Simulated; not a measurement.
Input and steps of a relaxation of cell and atoms on a MoS₂ bilayer, stacking AA (r2SCAN+rVV10). It starts from the PBE-D3(BJ) minimum.

```yaml
crystal:
  lattice:
    - [3.1518393647, 0.0, 0.0]
    - [-1.5759196824, 2.7295729585, 0.0]
    - [0.0, 0.0, 43.3800358432]
  atoms:
    - { symbol: Mo, position: [0.3333333333, 0.6666666667, 0.246026605] }
    - { symbol: S, position: [0.6666666667, 0.3333333333, 0.2821310727] }
    - { symbol: S, position: [0.6666666667, 0.3333333333, 0.2098823061] }
    - { symbol: Mo, position: [0.3333333333, 0.6666666667, 0.3994315984] }
    - { symbol: S, position: [0.6666666667, 0.3333333333, 0.4355758973] }
    - { symbol: S, position: [0.6666666667, 0.3333333333, 0.3633271307] }
  periodic: [true, true, false]
kpoints:
  mp_grid: { grid: [12, 12, 1] }
hamiltonian:
  xc: r2scan
  dispersion: rvv10
scf:
  occupations: { method: fermi_dirac, width: 0.02 }
relax:
  f_tol: 0.005
  cell: {}
output:
  write_density: true
  write_potential: true
  elf: true
  volumetric_format: npy
```

The trajectory has 6 recorded frames, each with fractional positions and then forces in eV/Å along x, y and z. The last, and any step after a large change of cell, is solved on a basis re-selected at its cell; pressure is positive in compression.

Step 1: energy 0.0 meV/atom from step 1, largest force component 0.138 eV/Å; a = 3.152 Å, b = 3.152 Å, c = 43.380 Å, α = 90.00°, β = 90.00°, γ = 120.00°
```
Mo 0.3333 0.6667 0.2460     0.000   0.000  -0.043
S  0.6667 0.3333 0.2821     0.000   0.000  -0.138
S  0.6667 0.3333 0.2099     0.000   0.000   0.108
Mo 0.3333 0.6667 0.3994     0.000   0.000   0.043
S  0.6667 0.3333 0.4356     0.000   0.000  -0.108
S  0.6667 0.3333 0.3633     0.000   0.000   0.138
```

Step 2 (rejected): energy +1.2 meV/atom from step 1, largest force component 0.295 eV/Å; a = 3.196 Å, b = 3.196 Å, c = 43.380 Å, α = 90.00°, β = 90.00°, γ = 120.00°
```
Mo 0.3333 0.6667 0.2423     0.000   0.000  -0.003
S  0.6667 0.3333 0.2777     0.000   0.000   0.295
S  0.6667 0.3333 0.2069     0.000   0.000  -0.257
Mo 0.3333 0.6667 0.4032     0.000   0.000   0.003
S  0.6667 0.3333 0.4386     0.000   0.000   0.257
S  0.6667 0.3333 0.3678     0.000   0.000  -0.295
```

Step 3: energy -2.4 meV/atom from step 1, largest force component 0.023 eV/Å; a = 3.171 Å, b = 3.171 Å, c = 43.380 Å, α = 90.00°, β = 90.00°, γ = 120.00°
```
Mo 0.3333 0.6667 0.2441     0.000   0.000  -0.012
S  0.6667 0.3333 0.2800     0.000   0.000   0.023
S  0.6667 0.3333 0.2083     0.000   0.000  -0.013
Mo 0.3333 0.6667 0.4013     0.000   0.000   0.012
S  0.6667 0.3333 0.4372     0.000   0.000   0.013
S  0.6667 0.3333 0.3655     0.000   0.000  -0.023
```

Step 4: energy -2.4 meV/atom from step 1, largest force component 0.018 eV/Å; a = 3.172 Å, b = 3.172 Å, c = 43.380 Å, α = 90.00°, β = 90.00°, γ = 120.00°
```
Mo 0.3333 0.6667 0.2440     0.000   0.000   0.003
S  0.6667 0.3333 0.2799     0.000   0.000  -0.018
S  0.6667 0.3333 0.2081     0.000   0.000   0.014
Mo 0.3333 0.6667 0.4015     0.000   0.000  -0.003
S  0.6667 0.3333 0.4373     0.000   0.000  -0.014
S  0.6667 0.3333 0.3656     0.000   0.000   0.018
```

Step 5: energy -2.4 meV/atom from step 1, largest force component 0.001 eV/Å; a = 3.172 Å, b = 3.172 Å, c = 43.380 Å, α = 90.00°, β = 90.00°, γ = 120.00°
```
Mo 0.3333 0.6667 0.2440     0.000   0.000  -0.001
S  0.6667 0.3333 0.2799     0.000   0.000   0.000
S  0.6667 0.3333 0.2082     0.000   0.000   0.001
Mo 0.3333 0.6667 0.4014     0.000   0.000   0.001
S  0.6667 0.3333 0.4373     0.000   0.000  -0.001
S  0.6667 0.3333 0.3656     0.000   0.000   0.000
```

Step 6: energy -2.5 meV/atom from step 1, largest force component 0.001 eV/Å; a = 3.172 Å, b = 3.172 Å, c = 43.380 Å, α = 90.00°, β = 90.00°, γ = 120.00°
```
Mo 0.3333 0.6667 0.2440     0.000   0.000  -0.001
S  0.6667 0.3333 0.2799     0.000   0.000   0.000
S  0.6667 0.3333 0.2082     0.000   0.000   0.001
Mo 0.3333 0.6667 0.4014     0.000   0.000   0.001
S  0.6667 0.3333 0.4373     0.000   0.000  -0.001
S  0.6667 0.3333 0.3656     0.000   0.000   0.000
```

The walk took 5 steps and changed the area by +1.3 %. The last SCF, on a fresh basis, lies 2.5 meV an atom below the first. At the end: in-plane lattice: a = 3.172 Å, b = 3.172 Å, γ = 120.0°; thickness between the outer nuclei 9.94 Å. Mo is surrounded by 6 S at 2.40 Å; S is surrounded by 3 Mo at 2.40 Å.

Command: `dft run input.yaml --threads 4 --pin off --max-ram 7372MiB --backend cpu --events-out ev --progress --plain --runs-dir out`.

Question: It ran on 4 threads of Arm Neoverse V2, with other jobs on the host, load about 0.5 per core. About how long did it take, and what peak of host memory did it reach?

Answer: About 110 s, with a peak of 1.7 GiB.

Values at 0 K without nuclear motion; spin polarisation is off, and the phase may be a hypothetical one.
